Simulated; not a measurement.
**ThAu2Si2 (ThCr2Si2 type): other levels of theory at one geometry**

An exercise on one series of results from a longer session: the logs are not shown, and one member is left open.

Program: an electronic-structure code. Level of theory: DFT at several levels, plane waves, PAW. These are calculated values, not measurements.

3 further runs of the same task are left out: 1 that didn't finish, 2 set aside as unsound or not needed.

### The starting structure

Symmetry: I4/mmm, No. 139, tetragonal system. Conventional cell: a = 4.364 Å, b = 4.364 Å, c = 10.176 Å, α = 90.00°, β = 90.00°, γ = 90.00°. Th (site symmetry 4/mmm) is surrounded by 8 Si at 3.30 Å and 8 Au at 3.35 Å. Au (site symmetry -4m2) is surrounded by 4 Si at 2.58 Å. Si (site symmetry 4mm) is surrounded by 1 Si at 2.32 Å and 4 Au at 2.58 Å and 4 Th at 3.30 Å.

Coordinates:

```xyz
5
Lattice="-2.1818 2.1818 5.0878 2.1818 -2.1818 5.0878 2.1818 2.1818 -5.0878" Properties=species:S:1:pos:R:3 pbc="T T T"
Th    0.0000    0.0000    0.0000
Au    0.0000    2.1818    2.5439
Au    2.1818    0.0000    2.5439
Si    0.0000    0.0000    3.9285
Si    0.0000    0.0000    6.2471
```

This cell comes from an earlier session at PBE: 19.376 Å³/atom at 0.00 GPa, on a 10×10×10 mesh, no gap.

Levels to run: PBE+SOC; r²SCAN; PBEsol; LDA; HSE06. Hardware: 4 threads of an x86-64 CPU, shared host.

The first run:

The input, input.yaml:

```yaml
crystal:
  lattice:
    - [-2.1818262631, 2.1818262631, 5.0878292674]
    - [2.1818262631, -2.1818262631, 5.0878292674]
    - [2.1818262631, 2.1818262631, -5.0878292674]
  atoms:
    - { symbol: Th, position: [0.0, 0.0, 0.0] }
    - { symbol: Au, position: [0.75, 0.25, 0.5] }
    - { symbol: Au, position: [0.25, 0.75, 0.5] }
    - { symbol: Si, position: [0.3860694282, 0.3860694282, 0.0] }
    - { symbol: Si, position: [0.6139305718, 0.6139305718, 0.0] }
basis:
  ecutwfc: 420
  ecutrho_ratio: 4
kpoints:
  mp_grid: { grid: [10, 10, 10] }
hamiltonian:
  xc: pbe
scf:
  occupations: { method: gaussian, width: 0.05 }
output:
  forces: true
  stress: true
  eigenvalues: true
  populations: true
  hubbard: { sites: [{ species: Th, l: f }] }
  dos: { projected: true, de: 0.02 }
  write_density: true
  write_potential: true
  elf: true
  volumetric_format: npy
magnetization:
  noncollinear: true
  spin_orbit: true
```

Command:

```console
$ dft run input.yaml --threads 4 --pin off --max-ram 6144MiB --backend cpu --events-out ev --progress --plain --runs-dir out
```

Steps of the session up to this table: PBE+SOC; r²SCAN; PBEsol; LDA; HSE06.

One of the session's tables, all rows but one given; the rest of the session is left out.

```
  level  pressure (GPa)
    PBE             0.0
    LDA            -7.3
 PBEsol            -4.8
PBE+SOC            -0.8
 r²SCAN               ?
  HSE06            -2.6
```

Estimate the missing values for r²SCAN.

**Answer.** pressure (GPa): -1.7. In the column «pressure (GPa)» it lies between HSE06 (-2.6) and PBE+SOC (-0.8).

The pressure runs from -7.3 GPa (LDA) to 0.0 GPa (PBE); a negative pressure means that level wants a smaller cell, a positive one a larger cell. Total energies of different levels have different zeros and can't be compared.

To keep in mind: Warnings in the runs' records: stress scf threshold loose, filled band counts differ across k points, stress exchange threshold loose.

Wall times with 5 atoms in the input: PBEsol single point, 5.2 s; LDA single point, 5.2 s; r2SCAN single point, 13 s; PBE single point, 30 s; PBE single point with spin-orbit coupling, 54 s; HSE06 single point, 2.4 min. They ran on 4 threads of Arm Neoverse V2 (where recorded). Each time covers all that its run computed. Some machines were shared with other jobs. The program was a development build.
